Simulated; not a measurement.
**Zn2TeS: the band gap up the ladder of functionals**

An exercise on one series of results from a longer session: the logs are not shown, and one member is left open.

The runs shown are made with an electronic-structure code. PAW datasets, plane waves. Spin-unpolarised throughout. Whether this structure exists isn't addressed.

**Starting point**

The cell was relaxed beforehand with r2SCAN.

It is tetragonal, P-4m2 (No. 115); conventional cell a = 4.082 Å, c = 5.724 Å, 23.85 Å³ an atom. Around S lie 4 Zn at 2.39 Å; around Zn lie 2 S at 2.39 Å and 2 Te at 2.60 Å; around Te lie 4 Zn at 2.60 Å.

The structure in full:

Space group P-4m2 (No. 115). a = 4.082 Å, b = 4.082 Å, c = 5.724 Å, α = 90.00°, β = 90.00°, γ = 90.00°
| atom | site | symmetry | x | y | z |
| --- | --- | --- | --- | --- | --- |
| S | 1a | -4m2 | 0.0000 | 0.0000 | 0.0000 |
| Zn | 2g | 2mm. | 0.0000 | 0.5000 | 0.7813 |
| Te | 1c | -4m2 | 0.5000 | 0.5000 | 0.5000 |

The first run:

Contents of input.yaml:

```yaml
crystal:
  lattice:
    - [4.0824694025, 0.0, 0.0]
    - [0.0, 4.0824694025, 0.0]
    - [0.0, 0.0, 5.7243019652]
  atoms:
    - { symbol: S, position: [0.0, 0.0, 0.0] }
    - { symbol: Zn, position: [0.0, 0.5, 0.7813421489] }
    - { symbol: Te, position: [0.5, 0.5, 0.5] }
    - { symbol: Zn, position: [0.5, 0.0, 0.2186578511] }
kpoints:
  mp_grid: { grid: [6, 6, 4] }
  band_path:
    path:
      - [[0.0, 0.0, 0.0], [0.0, 0.5, 0.0], [0.5, 0.5, 0.0], [0.0, 0.0, 0.0], [0.0, 0.0, 0.5], [0.0, 0.5, 0.5], [0.5, 0.5, 0.5], [0.0, 0.0, 0.5]]
      - [[0.0, 0.5, 0.0], [0.0, 0.5, 0.5]]
      - [[0.5, 0.5, 0.0], [0.5, 0.5, 0.5]]
    npoints: 10
hamiltonian:
  xc: pbe
scf:
  occupations: { method: fermi_dirac, width: 0.02 }
  n_extra_bands: 5
output:
  forces: true
  stress: true
  eigenvalues: true
```

Launch:

```bash
dft run input.yaml --threads 2 --pin off --max-ram 2211MiB --backend cpu --events-out ev --progress --plain --runs-dir out
```

Steps of the session up to this table: PBE band path; r2SCAN; HSE06 at the same geometry; Single point with PBE+SOC; One-shot GW from PBE; PBE0 at the same geometry.

One of the session's tables, all rows but one given; the rest of the session is left out.

| level | gap (eV) |
| --- | --- |
| PBE | 0.97 |
| r2SCAN | ? |
| HSE06 | 1.92 |
| PBE+SOC | 0.75 |
| G0W0@PBE (284 empty bands) | 1.84 |
| PBE0 | 2.57 |

Estimate the missing values for r2SCAN.

**Answer.** gap (eV): 1.42. In the column «gap (eV)» it lies between PBE (0.97) and G0W0@PBE (284 empty bands) (1.84).

Meshes: PBE 6×6×4, r2SCAN 6×6×4, HSE06 4×4×4, PBE+SOC 6×6×4, PBE0 4×4×4

In words: PBE+SOC gives the least gap, 0.75 eV, and PBE0 the largest, 2.57 eV. PBE reaches 52 % of the G0W0@PBE value, and r2SCAN 77 %. PBE0 lies 0.65 eV above HSE06, which differs from it by screening the long-range exchange. G0W0 values are finite-basis, finite-mesh values.

To keep in mind: Warnings in the runs' records: stress scf threshold loose, stress exchange threshold loose.

Run times: 6 timed runs behind this (inputs of 4 atoms) needed 4.1 s to 2.4 min of wall time each (median 33 s), on 2 threads (processor not recorded). For example: PBE band structure, 4.1 s; r2SCAN single point, 5 s; HSE06 single point, 51 s; PBE0 single point, 56 s. Each time covers all that its run computed. The program was a development build.
